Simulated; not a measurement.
# Is this B₂Se stable against decomposition?

All numbers below come from DFT PBE, scalar-relativistic, plane waves, PAW. Settings: cutoff 420 eV, Γ-centred meshes spaced at most about 0.3 Å⁻¹, and about 0.25 Å⁻¹ or finer for metals (2π included), Gaussian smearing. No spin polarisation.

Formation energies are uncorrected and refer to the elements' standard structures at the same level.

These are static total energies at zero pressure. Weakly bound directions are ill-defined at this level, which has no dispersion term (BSe2 P2_1/c). The reference form of Se is held partly by dispersion forces, which this level lacks.

The competitors are the elements and 2 reference phases of this chemical system (from databases or known types: BSe, BSe2), relaxed at the same level; other known phases may be missing.

The candidate was reached from: EuSi2 type (P6/mmm).

```
CELL_PARAMETERS angstrom
3.02987 0.00000 0.00000
-1.51494 2.62395 0.00000
0.00000 0.00000 4.38882
ATOMIC_POSITIONS crystal
B 0.33333 0.66667 0.50000
B 0.66667 0.33333 0.50000
Se 0.00000 0.00000 0.00000
```

Task: Is it stable, and against what?

Result: Not stable. Its formation energy is 0.909 eV/atom. The lowest competing mixture at this composition is this:

| phase | space group | source | share of atoms | ΔE_f (eV/atom) |
| --- | --- | --- | --- | --- |
| B | - | element | 0.5000 | 0.000 |
| BSe2 | P2_1/c (No. 14) | Materials Project | 0.5000 | -0.144 |

The mixture lies at -0.072 eV/atom, and the candidate lies 0.98 eV/atom above it. The candidate matches no cell in the subsets of the Crystallography Open Database and the Materials Project at hand. The margin is far too high for a likely synthesis. It holds B–B nets (shortest 1.75 Å).
